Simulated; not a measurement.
A trial form of Sb

Method: DFT PBE, scalar-relativistic, plane waves, PAW. Cutoff 420 eV, Gaussian smearing, Γ-centred meshes. Cell and atoms relax on a converged mesh. In metals the finer mesh still leaves noise of several meV/atom or more. The steps can't lower the symmetry of their start. No spin polarisation.

Recipe of this trial structure of Sb: one element on all sites of the LuCu5 type (Fd-3m, No. 227). The dimensions are guesses.

```xyz
6
Lattice="0.0000 4.4794 4.4794 4.4794 0.0000 4.4794 4.4794 4.4794 0.0000" Properties=species:S:1:pos:R:3 pbc="T T T"
Sb    0.0000    0.0000    0.0000
Sb    5.5992    5.5992    5.5992
Sb    5.5992    3.3595    3.3595
Sb    3.3595    3.3595    5.5992
Sb    3.3595    5.5992    3.3595
Sb    2.2397    2.2397    2.2397
```

Energies count from the standard state of Sb at the same level.

**Question.** Where does the relaxation end?

**Answer.** The symmetry stays Fd-3m (No. 227). The volume per atom shrinks by 3.8 %, from 30.0 to 28.8 Å³. The shortest distance goes from 3.17 Å (Sb–Sb) to 3.13 Å (Sb–Sb). The end is written in a standard setting, so origin, axes and order of atoms can differ from the start's. Conventional cell: a = 8.845 Å. Sb on a site of symmetry -43m has 16 Sb at 3.67–3.83 Å; Sb on a site of symmetry -3m has 6 Sb at 3.13 Å and 6 Sb at 3.67 Å.

```cif
data_structure
_symmetry_space_group_name_H-M 'Fd-3m:1'
_symmetry_Int_Tables_number 227
_cell_length_a 8.8453
_cell_length_b 8.8453
_cell_length_c 8.8453
_cell_angle_alpha 90.000
_cell_angle_beta 90.000
_cell_angle_gamma 90.000
_cell_volume 692.04
loop_
_atom_site_label
_atom_site_type_symbol
_atom_site_symmetry_multiplicity
_atom_site_Wyckoff_symbol
_atom_site_fract_x
_atom_site_fract_y
_atom_site_fract_z
_atom_site_occupancy
Sb1 Sb 8 a 0.50000 0.00000 0.50000 1
Sb2 Sb 16 d 0.12500 0.62500 0.12500 1
```

**Question.** How does it come out in energy, and is it a metal?

**Answer.** The energy over the standard state is +0.46 eV/atom. The gap on the 8×8×8 mesh of the 6-atom cell is 0 eV (a metal).

It lies above the standard state, so it could only be metastable.

The last run used Gaussian smearing of 0.10 eV. These runs have no spin–orbit coupling, which can matter for Sb. A structure relaxed within its symmetry needn't be a true minimum. In all, the 2 runs took 2.4 min on 1 thread of Arm Neoverse N1, with other jobs on the host. Another cell of Sb relaxed alike, in Pm-3m, lies 0.42 eV/atom lower, so this cell isn't the stable form at this level.
